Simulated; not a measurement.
Level of theory: DFT PBE, scalar-relativistic, plane waves, PAW. All cells share a 420 eV cutoff and Γ-centred k meshes spaced at most about 0.3 Å⁻¹ (about 0.25 or finer for metals, 2π included). No spin polarisation.

All energies are static (0 K, no zero-point motion).

Compare these two cells of TaH, each relaxed at this level.

1.

```
Ta H
1.0
     0.00000    2.15979    2.15979
     2.15979    0.00000    2.15979
     2.15979    2.15979    0.00000
Ta H
1 1
Direct
  0.00000 0.00000 0.00000
  0.50000 0.50000 0.50000
```

2.

```
Ta H
1.0
     1.75394   -2.41747    0.00000
     1.75394    2.41747    0.00000
     0.00000    0.00000    4.88089
Ta H
2 2
Direct
  0.50000 0.00000 0.50000
  0.00000 0.50000 0.00000
  0.00000 0.00000 0.25000
  0.00000 0.00000 0.75000
```

Question: Which would you expect to be lower, and how large is the difference?

Answer: Cell 2 is lower, by 118 meV/atom. Cell 1 has the rock salt type, space group Fm-3m (No. 225), 10.1 Å³/atom and no gap on its mesh; cell 2 has space group Cccm (No. 66), 10.3 Å³/atom and no gap. Counting H atoms around Ta (those within 1.25 times the shortest such distance or 1.15 times the sum of covalent radii, 1.27 where that leaves under three), cell 1 has Ta 6 and cell 2 has Ta 4. Origin: cell 1, invented; cell 2, invented, then shaken at random and relaxed again.

These runs have no spin–orbit coupling, which can matter for Ta. With hydrogen, zero-point motion can shift such differences by 10 meV/atom or more. Cells relaxed within their symmetry can be saddle points.
